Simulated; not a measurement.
# CuTe (F-43m): a series of runs

One crystal, CuTe, is run at these levels: PBEsol+U, r2SCAN+U; tasks: single point.

Everything below comes from runs of the program. Logs are shortened: lines on timing, memory, paths and dates and some standing lists are left out, and cuts for length are marked.

### 1 The cell of the first run

The structure is cubic, space group F-43m (No. 216). The conventional cell has a = 6.337 Å, b = 6.337 Å, c = 6.337 Å, α = 90.00°, β = 90.00°, γ = 90.00°. Cu (site symmetry -43m) has 4 Te at 2.74 Å as nearest neighbours. Around Te (site symmetry -43m) lie 4 Cu at 2.74 Å.

The cell comes from a database or a generator and needn't be the stable form of this composition.

### 2 Single point, PBEsol+U, collinear spin, ferrimagnetic start (another cell of the same crystal, with 4 atoms)

File input.yaml:

```yaml
crystal:
  lattice:
    - [6.33712012, 3.16856006, 3.16856006]
    - [3.16856006, 6.33712012, 3.16856006]
    - [3.16856006, 3.16856006, 6.33712012]
  atoms:
    - { symbol: Cu, position: [0.0, 0.0, 0.0], spin: 0.6 }
    - { symbol: Cu, position: [0.5, 0.5, 0.5], spin: -0.3 }
    - { symbol: Te, position: [0.125, 0.125, 0.125] }
    - { symbol: Te, position: [0.625, 0.625, 0.625] }
hamiltonian:
  xc: pbesol
  pseudopotentials: { kind: paw }
  hubbard: { sites: [{ species: Cu, l: d, u_eff: 6.0 }] }
magnetization:
  spin_polarized: true
kpoints:
  mp_grid: { grid: [5, 5, 5] }
scf:
  occupations: { method: gaussian, width: 0.05 }
output:
  forces: true
  stress: true
  eigenvalues: true
```

Potentials or basis: built-in PAW.

Started as:

```sh
$ dft run input.yaml --threads 2 --pin off --max-ram 5632MiB --backend cpu --events-out ev --progress --plain --runs-dir out
```

Log:

```text
Warning: RAYON_NUM_THREADS=2 ignored (pool sized by the plan → 2); use --threads N
basis.fft_grid_basis auto: the FFT boxes are laid along the combinations [[1, 0, -1], [0, 1, -1], [0, 0, 1]] of the cell's own vectors, 4.481, 4.481 and 7.761 Å long. The dense box has 30×30×54 points. Along the cell's own vectors, as sized, it would have 54×54×54, 3.24 times as many. Of the 6 symmetry operations that the crystal satisfies within crystal.symmetry.tolerance (time reversal apart; of a slab, those that keep its plane) the dense box along the cell's own vectors carries 6, and the one as laid loses 4 of those. basis.fft_grid_basis: typed keeps the cell's own vectors: state it where this run's energies or levels are differenced outside the engine with another run's, or held beside a run that keeps those vectors.
Cu: projections on atomic orbitals take those of the free atom [Ne] 3s2 3p6 3d10 4s1, of charge +0.00 (hamiltonian.pseudopotentials.projection_atoms); the dataset's partial waves leave at most 2.0e-6 of an orbital's norm unspanned inside its sphere
Te: projections on atomic orbitals take those of the free atom [Kr] 4d10 5s2 5p4, of charge +0.00 (hamiltonian.pseudopotentials.projection_atoms); the dataset's partial waves leave at most 7.8e-6 of an orbital's norm unspanned inside its sphere
Engine: dft, x86_64-unknown-linux-gnu
Pseudopotentials: kind: paw
Pseudopotential: Cu, paw, valence charge 19, recommended cutoff 420 eV (normal), Cu.paw
Pseudopotential: Te, paw, valence charge 16, recommended cutoff 420 eV (normal), Te.paw
Functional definition: PBEsol
  exchange = pbesol_x
  correlation = pbesol_c
Crystal: 4 atoms, lattice volume = 127.246 Å³
Basis set: ecut = 420 eV, 2467 PW (Γ), FFT grids on a1−a3, a2−a3, a3, exchange–correlation on 60×60×108 points (8 copies of the dense FFT grid, shifted against one another)
Bands: 43, of which v1, the nominal top of the filled ones, is band 35 counted from 1 (34 counted from 0)
Symmetry: 6 space group operations
Space group: R3m (ITA 160), of the structure as read, at distance tolerance 5.0e-5 Å
Magnetic group: BNS 160.65 (UNI 1295), of the structure as read, at distance tolerance 5.0e-5 Å
k-points: 19 of 125 (time reversal used)
Non-local potential: Cu, projectors of the file, l = 0: 3, l = 1: 2, l = 2: 3, l = 3: 1
Non-local potential: Te, projectors of the file, l = 0: 2, l = 1: 2, l = 2: 2, l = 3: 2
PAW form: soft (Blöchl's): semilocal exchange-correlation on the pseudo side does not see the compensation charge
PAW frozen core: Cu, regenerated for the run's functional, and the local potential with it (the file was generated under x = pbe(κ = 0.804, μ = 0.2195149727645171), c = pbe(β = 0.06672455060314922))
PAW frozen core: Te, regenerated for the run's functional, and the local potential with it (the file was generated under x = pbe(κ = 0.804, μ = 0.2195149727645171), c = pbe(β = 0.06672455060314922))
PAW one-centre angular grid: Cu, 590 points (default); XC on 64 Gauss nodes
PAW one-centre angular grid: Te, 590 points (default); XC on 64 Gauss nodes
Initial density: superposition of atomic densities (chi_scale 0.1, normalization cell)
Starting moments: Σ|m| = 0.9 μB on 2 of 4 sites
Initial wavefunctions: pseudopotential atomic-orbital guess
Functional: x = pbesol(κ = 0.804, μ = 0.12345679012345678), c = pbesol(β = 0.046)
[... 31 lines left out ...]
Spin contamination: 0.0000 ħ² per cell (⟨S²⟩ above its minimum at these occupations)
Per-site moments (μB) at R_I (Å): [(5.323222822340528e-7, 1.1319220709679068), (-7.910684701253334e-8, 1.1319220709679072), (-1.9217222801326687e-6, 1.1319220709679072), (4.7303229842413195e-6, 1.1319220709679068)]
Free energy (F): -26978.221424 eV
Harris-Foulkes:  -26978.221424 eV  (|F-HF|=1.55e-9)
Internal energy: -26978.218715 eV  (E = F + TS)
E sigma→0 (E₀):  -26978.220069 eV
Entropy (-TS):   -0.002709 eV (-0.677 meV/atom)
Fermi energy:    5.252573 eV
--- Per-component energies (eV) ---
  E_band       = -1735.894337
  E_kinetic    = 955.735709
  E_local      = -14767.146944  (includes V_loc(G=0)·N_el)
  E_nonlocal   = 193.454197
  E_hartree    = 7035.348328
  E_xc         = -415.403129
  E_vxc        = -426.711282  (∫ρ·V_xc dr)
  E_hubbard    = 0.785398  (on-site DFT+U / exact-exchange correction)
  E_vhub       = -57.630360  (the Hubbard potential's part of the band-sum identity)
  E_paw        = -12446.315513  (= ΣΔE_a)
  E_vpaw       = -1704.289511  (= ΣTr[D̂ρ^β])
  E_aug_tail   = 0.000151  (compensation charges beyond the density's cutoff)
  E_ewald      = -7535.838947
  E_core_change = 1.162035  (= ΣΔE_core)
  E_smearing   = -0.002709  (= −TS)
  E_closure    = -0.000000  (closes the sum)
  Σ components = -26978.221424   (vs F -26978.221424, Δ=0.00e0)
--- Forces (eV/Å), atoms counted from 1 ---
  atom   1  Cu     0.00410373     0.00410373     0.00410373
  atom   2  Cu     0.00410351     0.00410351     0.00410351
  atom   3  Te    -0.00410356    -0.00410356    -0.00410356
  atom   4  Te    -0.00410370    -0.00410370    -0.00410370
  max |Σ_I F_I| component: 1.94e-8 eV/Å
--- Stress (GPa, compression-positive) ---
       -8.591693       0.062363       0.062363
        0.062363      -8.591693       0.062363
        0.062363       0.062363      -8.591693
  P = ⅓ Tr σ = -8.5917 GPa (-85.917 kbar)
--- Band table (eV; the first three rows and the last of 38) ---
  k-point 0 ↑: bands = ["-104.8293", "-104.8293", "-62.3909", "-62.3909", "-62.3883", "-62.3883", "-62.3883", "-62.3883", "-30.8184", "-30.8184", "-30.8182", "-30.8182", "-30.8144", "-30.8142", "-30.8118", "-30.8118", "-30.8113", "-30.8113", "-5.4238", "-4.8962", "1.2233", "1.2233", "1.2249", "1.3030", "1.3030", "1.5990", "1.5990", "1.6367", "1.6367", "1.7777", "1.8918", "5.4019", "5.4019", "6.1714", "6.1714", "6.1736", "7.6066", "8.4730", "11.1728", "11.1728", "11.1735", "11.6857", "11.6857"]
  k-point 1 ↑: bands = ["-104.8293", "-104.8293", "-62.3910", "-62.3909", "-62.3883", "-62.3883", "-62.3883", "-62.3883", "-30.8184", "-30.8183", "-30.8182", "-30.8181", "-30.8143", "-30.8142", "-30.8118", "-30.8117", "-30.8114", "-30.8113", "-5.2665", "-4.8269", "1.2004", "1.2729", "1.2732", "1.2767", "1.3648", "1.5583", "1.5805", "1.6095", "1.6201", "1.8095", "2.2317", "4.2020", "4.6208", "5.1159", "5.6818", "5.7585", "8.9455", "9.5472", "10.5665", "11.2712", "11.8728", "11.9165", "12.5414"]
  k-point 2 ↑: bands = ["-104.8293", "-104.8293", "-62.3910", "-62.3909", "-62.3883", "-62.3883", "-62.3883", "-62.3883", "-30.8184", "-30.8184", "-30.8178", "-30.8178", "-30.8141", "-30.8141", "-30.8117", "-30.8116", "-30.8114", "-30.8113", "-4.9359", "-4.7582", "1.2020", "1.2215", "1.3703", "1.3970", "1.4285", "1.5560", "1.6257", "1.6303", "1.6392", "1.9044", "2.3425", "3.0307", "3.6760", "4.7221", "4.7719", "4.9700", "9.5020", "9.5096", "10.7296", "11.4095", "12.1745", "12.9380", "13.1766"]
  k-point 18 ↓: bands = ["-104.8293", "-104.8293", "-62.3910", "-62.3909", "-62.3883", "-62.3883", "-62.3883", "-62.3883", "-30.8184", "-30.8183", "-30.8182", "-30.8181", "-30.8143", "-30.8142", "-30.8118", "-30.8116", "-30.8114", "-30.8114", "-5.0747", "-5.0388", "1.1618", "1.2901", "1.3022", "1.3108", "1.3455", "1.3483", "1.5755", "1.5786", "1.6288", "1.6426", "3.4410", "3.7927", "4.5735", "5.0895", "5.1277", "5.6674", "9.5507", "9.5873", "10.0948", "11.4015", "11.8432", "11.9940", "12.3728"]
Occupation matrices written to <dir>
```

occupation_matrices:

```text
# The occupation matrices of the corrected shells as a run of the program 0.0.0 ended. An entry of
# hamiltonian.hubbard.sites starts from them by `starting_ns: <path of this file>`, where that key's refused
# combinations let it.
# Free energy -26978.221424 eV.
[... 41 lines left out ...]
  site1_d_down:
    matrix:
      - [0.9950513036097979, 5.294150480186542e-5, 5.294150480197186e-5, -2.2762027827009834e-17, 0.00010588300960373169]
      - [5.2941504801865477e-5, 0.9811095473691602, -0.00015923797023108214, 9.169737614598373e-5, 0.00015923797023126364]
      - [5.29415048019718e-5, -0.00015923797023108214, 0.9811095473691601, -9.16973761461668e-5, 0.00015923797023108133]
      - [-2.2721370245541627e-17, 9.169737614598373e-5, -9.16973761461668e-5, 0.9950513036097977, -5.090916781395579e-19]
      - [0.00010588300960373174, 0.00015923797023126364, 0.00015923797023108133, -4.514934377262655e-19, 0.9811095473691602]
```

It took 33 s on 2 threads of Intel Xeon at 2.70GHz, shared host; peak memory 0.54 GiB.

Results:

| Quantity | Value |
| --- | --- |
| Free energy | -26978.2214 eV |
| Pressure | -8.6 GPa |
| Band gap on the k mesh | none (metal or under the smearing width) |
| Net moment | 0.00 μB per cell |
| Absolute moment | 0.00 μB per cell |

Levels at points of the mesh, in eV from the Fermi level:
Spin up:
| k point | band 31 | band 32 | band 33 | band 34 | band 35 | band 36 | band 37 | band 38 | band 39 | band 40 |
| --- | --- | --- | --- | --- | --- | --- | --- | --- | --- | --- |
| (0.00, 0.00, 0.00) | -3.36 | 0.15 | 0.15 | 0.92 | 0.92 | 0.92 | 2.35 | 3.22 | 5.92 | 5.92 |
Spin down:
```tsv
k point	band 31	band 32	band 33	band 34	band 35	band 36	band 37	band 38	band 39	band 40
(0.00, 0.00, 0.00)	-3.36	0.15	0.15	0.92	0.92	0.92	2.35	3.22	5.92	5.92
```

Eigenvalues of the final occupation matrices:
```csv
site,spin,trace,eigenvalues
site 1,1,4.93,0.98 0.98 0.98 1.00 1.00
site 1,2,4.93,0.98 0.98 0.98 1.00 1.00
site 2,1,4.93,0.98 0.98 0.98 1.00 1.00
site 2,2,4.93,0.98 0.98 0.98 1.00 1.00
```

Caveat: the magnetic or orbital state may not be the lowest; the PAW data sets come from PBE, with cores solved anew for the run's functional, which leaves a small shift of forces and pressure; the U is typed as a test and isn't derived for this compound; the starting moments weren't kept.

### 3 Single point, r2SCAN+U, collinear spin, antiferromagnetic start (another cell of the same crystal, with 4 atoms)

Edit input.yaml of step 2 so:

```diff
@@ -7,3 +7,3 @@
     - { symbol: Cu, position: [0.0, 0.0, 0.0], spin: 0.6 }
-    - { symbol: Cu, position: [0.5, 0.5, 0.5], spin: -0.3 }
+    - { symbol: Cu, position: [0.5, 0.5, 0.5], spin: -0.6 }
     - { symbol: Te, position: [0.125, 0.125, 0.125] }
@@ -11,5 +11,5 @@
 hamiltonian:
-  xc: pbesol
+  xc: r2scan
   pseudopotentials: { kind: paw }
-  hubbard: { sites: [{ species: Cu, l: d, u_eff: 6.0 }] }
+  hubbard: { sites: [{ species: Cu, l: d, u_eff: 7.0 }] }
 magnetization:
```

Potentials or basis: built-in PAW.

Started as:

```sh
$ dft run input.yaml --threads 2 --pin off --max-ram 5632MiB --backend cpu --events-out ev --progress --plain --runs-dir out
```

Log:

```text
Warning: RAYON_NUM_THREADS=2 ignored (pool sized by the plan → 2); use --threads N
basis.fft_grid_basis auto: the FFT boxes are laid along the combinations [[1, 0, -1], [0, 1, -1], [0, 0, 1]] of the cell's own vectors, 4.481, 4.481 and 7.761 Å long. The dense box has 36×36×60 points. Along the cell's own vectors, as sized, it would have 60×60×60, 2.78 times as many. Of the 6 symmetry operations that the crystal satisfies within crystal.symmetry.tolerance (time reversal apart; of a slab, those that keep its plane) the dense box along the cell's own vectors carries 6, and the one as laid loses 4 of those. basis.fft_grid_basis: typed keeps the cell's own vectors: state it where this run's energies or levels are differenced outside the engine with another run's, or held beside a run that keeps those vectors.
[... 104 lines left out ...]
  k-point 2 ↑: bands = ["-108.8988", "-108.8988", "-64.7665", "-64.7665", "-64.7637", "-64.7637", "-64.7637", "-64.7637", "-31.8028", "-31.8027", "-31.8022", "-31.8021", "-31.8000", "-31.8000", "-31.7948", "-31.7947", "-31.7944", "-31.7943", "-5.3604", "-5.1785", "0.7346", "0.7389", "0.8675", "0.9148", "0.9250", "1.0525", "1.1096", "1.1211", "1.1363", "1.4483", "2.1740", "2.8535", "3.5053", "4.5890", "4.6199", "4.8233", "9.8479", "9.8666", "11.1080", "11.7751", "12.5934", "13.3542", "13.6587"]
  k-point 18 ↓: bands = ["-108.8988", "-108.8988", "-64.7665", "-64.7665", "-64.7637", "-64.7637", "-64.7637", "-64.7637", "-31.8028", "-31.8025", "-31.8025", "-31.8023", "-31.8002", "-31.8002", "-31.7949", "-31.7947", "-31.7946", "-31.7944", "-5.5029", "-5.4665", "0.6955", "0.8013", "0.8058", "0.8413", "0.8441", "0.8515", "1.0602", "1.0648", "1.1083", "1.1300", "3.2939", "3.6688", "4.4338", "4.9560", "4.9853", "5.5320", "9.9115", "10.0240", "10.4953", "11.8218", "12.2102", "12.3790", "12.7828"]
Occupation matrices written to <dir>
```

It took 44 s on 2 threads of Intel Xeon at 2.70GHz, shared host; peak memory 0.89 GiB.

Results:

```
Free energy            : -27250.1508 eV
Pressure               : -7.6 GPa
Band gap on the k mesh : none (metal or under the smearing width)
Net moment             : 0.00 μB per cell
Absolute moment        : 0.00 μB per cell
```

Levels at points of the mesh, in eV from the Fermi level:
Spin up:
| k point | band 32 | band 33 | band 34 | band 35 | band 36 | band 37 | band 38 | band 39 |
| --- | --- | --- | --- | --- | --- | --- | --- | --- |
| (0.00, 0.00, 0.00) | 0.14 | 0.14 | 0.92 | 0.92 | 0.92 | 3.04 | 3.77 | 6.41 |
Spin down:
```
           k point  band 31  band 32  band 33  band 34  band 35  band 36  band 37  band 38  band 39  band 40
(0.00, 0.00, 0.00)    -3.43     0.14     0.14     0.92     0.92     0.92     3.04     3.77     6.41     6.41
```

Eigenvalues of the final occupation matrices:
```csv
site,spin,trace,eigenvalues
site 1,1,4.94,0.98 0.98 0.98 1.00 1.00
site 1,2,4.94,0.98 0.98 0.98 1.00 1.00
site 2,1,4.94,0.98 0.98 0.98 1.00 1.00
site 2,2,4.94,0.98 0.98 0.98 1.00 1.00
```

Caveat: the magnetic or orbital state may not be the lowest; the PAW data sets come from PBE, with cores solved anew for the run's functional, which leaves a small shift of forces and pressure; the U is typed as a test and isn't derived for this compound; the starting moments weren't kept.
